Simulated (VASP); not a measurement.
Ga2AsP:

```
Ga As P
1.0
    -2.80045   -5.60090   -2.80045
    -5.60090    2.80045    2.80045
     0.00000    5.60090   -5.60090
Ga As P
8 4 4
Direct
  0.50000 0.25000 0.87500
  0.50000 0.25000 0.37500
  0.00000 0.00000 0.50000
  0.00000 0.00000 0.00000
  0.50000 0.75000 0.62500
  0.00000 0.50000 0.75000
  0.50000 0.75000 0.12500
  0.00000 0.50000 0.25000
  0.87500 0.31250 0.96875
  0.87500 0.31250 0.46875
  0.37500 0.06250 0.59375
  0.37500 0.06250 0.09375
  0.87500 0.81250 0.71875
  0.37500 0.56250 0.84375
  0.87500 0.81250 0.21875
  0.37500 0.56250 0.34375
```

The cell comes from a database or a generator and needn't be the stable form of this composition.

| Quantity | Value |
| --- | --- |
| Program | VASP 6.6.1 |
| Task | relaxation of cell and atoms |
| Functional | PBEsol |
| Potentials or basis | VASP PAW PBE potentials, release 64 (Ga_d, As, P) |
| Cutoff | 600 eV |
| k mesh | 2 × 2 × 1 |
| Occupations | gaussian, width 0.02 eV |
| Spin | no spin polarisation |

At the start: pressure -0.9 GPa; volume 21.96 Å³/atom.

Question: How do energy, volume and symmetry change on relaxing?

Answer: Over 16 steps the energy falls by 35.0 meV/atom and the volume is 21.58 Å³/atom (-1.7 %); space group Cm (No. 8, to 0.05 Å).

The path:
```
step  energy change (eV)  largest force (eV/Å)  pressure (GPa)  volume (Å³)
   1              0.0000                0.8511           -0.92       351.40
   2             -0.3894                0.6563            0.51       344.81
   3             -0.3917                0.6709            0.66       344.21
   4             -0.5312                0.2735           -0.12       346.66
   5             -0.5409                0.2551           -0.37       347.51
   6             -0.5554                0.1075            0.06       345.20
   7             -0.5554                0.1074            0.06       345.24
   8             -0.5591                0.0427            0.08       345.11
   9             -0.5592                0.0485            0.08       345.09
  10             -0.5598                0.0281           -0.03       345.66
  11             -0.5598                0.0262           -0.10       345.99
  12             -0.5602                0.0241           -0.09       345.88
  13             -0.5604                0.0279           -0.07       345.77
  14             -0.5604                0.0361           -0.03       345.57
  15             -0.5605                0.0317           -0.05       345.68
  16             -0.5607                0.0079            0.03       345.29
```

Final structure:
```yaml
crystal:
  lattice:
    - [-2.63589, -5.60148, -2.66719]
    - [-5.34273, 2.78054, 2.78053]
    - [-0.00002, 5.86863, -5.86865]
  atoms:
    - { symbol: Ga, position: [0.49298, 0.25487, 0.87323] }
    - { symbol: Ga, position: [0.49298, 0.25487, 0.37323] }
    - { symbol: Ga, position: [0.98923, 0.98877, 0.49729] }
    - { symbol: Ga, position: [0.98923, 0.98877, 0.99729] }
    - { symbol: Ga, position: [0.50331, 0.74082, 0.62584] }
    - { symbol: Ga, position: [0.00714, 0.50673, 0.75181] }
    - { symbol: Ga, position: [0.50331, 0.74082, 0.12584] }
    - { symbol: Ga, position: [0.00714, 0.50673, 0.25181] }
    - { symbol: As, position: [0.87860, 0.31766, 0.96966] }
    - { symbol: As, position: [0.87860, 0.31766, 0.46966] }
    - { symbol: As, position: [0.37457, 0.06108, 0.59363] }
    - { symbol: As, position: [0.37457, 0.06108, 0.09363] }
    - { symbol: P, position: [0.87508, 0.81150, 0.71876] }
    - { symbol: P, position: [0.37909, 0.56857, 0.84478] }
    - { symbol: P, position: [0.87508, 0.81150, 0.21876] }
    - { symbol: P, position: [0.37909, 0.56857, 0.34478] }
```

Caveat: the k mesh is coarse (spacing up to 0.83 Å⁻¹), so the values aren't converged; the PAW data sets were made with another functional, which shifts forces and pressure a little.

The PBEsol cell relaxation behind this (16 atoms in its input) took 13 min on 8 MPI ranks of AMD EPYC 7R43 (Zen 3). The command was `mpirun -np 8 vasp_std > vasp.out`. The host was shared with other jobs, which can slow a run.
